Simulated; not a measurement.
GeH: reading a single point

```
CELL_PARAMETERS angstrom
4.02176 0.00000 0.00000
-2.01088 3.48295 0.00000
0.00000 0.00000 5.67036
ATOMIC_POSITIONS crystal
Ge 0.33330 0.66670 0.07500
Ge 0.66670 0.33330 0.92500
H 0.33330 0.66670 0.33796
H 0.66670 0.33330 0.66204
```

The numbers come from plane-wave PAW DFT: PBE, no spin polarisation, 420 eV, 7×7×5 Γ-centred k points, fermi-dirac occupations (width 0.1 eV). Nothing was relaxed.

**Question.** What is the character of the valence top and the conduction bottom?

**Answer.** Within 0.7 eV of the edges, the states project mainly on Ge p (99 %) below the gap and on Ge p (51 %) and Ge s (45 %) above it.

**Question.** Is there a gap, and of what kind?

**Answer.** The gap is 1.02 eV, direct at the points sampled. A semilocal functional usually gives too small a gap.

**Question.** Is the cell too large or too small?

**Answer.** The pressure is 1.7 GPa (compression positive), so with the atoms held at these fractions the cell would first expand; the forces are large, so a full relaxation may end otherwise. The principal stresses 0.2, 0.2, 4.8 GPa differ, so its shape would change too.

**Question.** Where is the largest force?

**Answer.** The largest is on Ge1 (and as large on other atoms): 1.60 eV/Å, components (0.00, 0.00, -1.60). It makes 180° with the line to a nearest neighbour, H3 at 1.49 Å, pointing away from it.

Origin: a known structure type with other elements, at an estimated volume, so it need not be a known compound. Caveats: atoms or cell far from equilibrium.

The run behind this (4 atoms in its input) needed 49 s (wall time) on one thread (processor not recorded). The program was a development build.
